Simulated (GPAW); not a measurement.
Set up this calculation in GPAW 26.7.0, as an ASE script.

- Task: band structure
- Functional: LDA
- Potentials or basis: the program's PAW data sets (release 1.2.1) made for this functional
- Cutoff: 800 eV
- Basis: pw
- k mesh: 9 × 9 × 9
- Occupations: fermi-dirac, width 0.05 eV
- Spin: no spin polarisation
- Maxiter: 150
- Band path: GXWKGLUWLK,UX
- Band points: 60

Crystal: GaF.

```xyz
2
Lattice="0.0000 2.5770 2.5770 2.5770 0.0000 2.5770 2.5770 2.5770 0.0000" Properties=species:S:1:pos:R:3 pbc="T T T"
Ga    1.2885    1.2885    1.2885
F     0.0000    0.0000    0.0000
```

The cell was built by a generator and needn't be a form met in nature.

These files were run (other wordings do the same):

run.py

```python
from ase import Atoms
from ase.dft.bandgap import bandgap
from ase.io import write
from ase.units import GPa
from gpaw import GPAW, PW

atoms = Atoms(['Ga', 'F'],
              cell=[[0.0, 2.57696028, 2.57696028],
                    [2.57696028, 0.0, 2.57696028],
                    [2.57696028, 2.57696028, 0.0]],
              scaled_positions=[[0.25, 0.25, 0.25],
                                [0.0, 0.0, 0.0]],
              pbc=True)

calc = GPAW(mode=PW(800),
            xc='LDA',
            kpts={'size': (9, 9, 9), 'gamma': True},
            occupations={'name': 'fermi-dirac', 'width': 0.05},
            nbands=13,
            convergence={'density': 1e-05, 'energy': 1e-05},
            maxiter=150,
            txt='gpaw.txt')
atoms.calc = calc
energy = atoms.get_potential_energy()
forces = atoms.get_forces()
stress = atoms.get_stress()
calc.write('gs.gpw')
write('result.traj', atoms)
print(f'Energy: {energy:.6f} eV')
print('Forces (eV/A):')
print(forces.round(4))
print('Stress (GPa):', (stress / GPa).round(3))
print('Fermi level:', round(calc.get_fermi_level(), 4), 'eV')
print(f'Gap: {bandgap(calc)[0]:.4f} eV, direct: {bandgap(calc, direct=True)[0]:.4f} eV')

path = atoms.cell.bandpath('GXWKGLUWLK,UX', npoints=60, eps=1e-4)
bs_calc = calc.fixed_density(kpts=path, symmetry='off', nbands=22,
                             convergence={'bands': 'CBM+6.0', 'eigenstates': 1e-6}, txt='bands.txt')
bs = bs_calc.band_structure()
bs.write('bs.json')
print(f'Gap on the path: {bandgap(bs_calc)[0]:.4f} eV')
```

Potentials or basis: the program's PAW data sets (release 1.2.1) made for this functional, pw.

Run with:

```sh
$ OMP_NUM_THREADS=1 python run.py
```

Results of the run:

```
Pressure                : 6.7 GPa
Band gap on the k mesh  : 0.98 eV, direct
Band gap along the path : 0.75 eV, direct
```

Caveat: the mesh misses the band edges, which the band path finds closer together.

Run time: 26 s on 1 thread of Arm Neoverse V2, with other jobs on the host, peak memory 0.23 GiB.
